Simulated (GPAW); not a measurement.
Crystal: AlCu.

```
Al Cu
1.0
     0.00000    2.25677    2.25677
     2.25677    0.00000    2.25677
     2.25677    2.25677    0.00000
Al Cu
1 1
Direct
  0.75000 0.75000 0.75000
  0.00000 0.00000 0.00000
```

The cell was built by a generator and needn't be a form met in nature.

* Program: GPAW 26.7.0
* Task: relaxation of cell and atoms
* Functional: PBE
* Potentials or basis: GPAW PAW data sets (gpaw-data 1.2.1)
* Cutoff: 600 eV
* Basis: pw
* k mesh: 10 × 10 × 10
* Occupations: fermi-dirac, width 0.05 eV
* Spin: no spin polarisation

At the start: pressure 117.0 GPa; volume 11.49 Å³/atom.

Q: Where does the relaxation end?

A: Over 6 steps the energy falls by 2123.0 meV/atom and the volume is 21.51 Å³/atom (+87.2 %); space group F-43m (No. 216, to 0.05 Å).

The path:
```
step  energy change (eV)  largest force (eV/Å)  pressure (GPa)  volume (Å³)
   1              0.0000                0.0000          117.01        22.99
   2             -2.3663                0.0000           57.31        27.52
   3             -3.9584                0.0000           14.29        35.51
   4             -4.2084                0.0000            4.11        40.07
   5             -4.2444                0.0000            0.71        42.47
   6             -4.2460                0.0000            0.06        43.02
```

Final structure:
```
Al Cu
1.0
     0.00000    2.78115    2.78115
     2.78115    0.00000    2.78115
     2.78115    2.78115    0.00000
Al Cu
1 1
Direct
  0.75000 0.75000 0.75000
  0.00000 0.00000 0.00000
```

Caveat: with this Cu data set, volumes or pressures lay over 1.5 % or 2 GPa off other programs in two to four cells of ten; the real-space grid changes only in steps as the cell moves; the volume moved by over 15 % at a fixed basis, so the end points are rough.

Time and hardware: the PBE cell relaxation behind this (2 atoms in its input) took 2.2 min on one thread of Arm Neoverse V1. The host was shared with other jobs, which can slow a run.
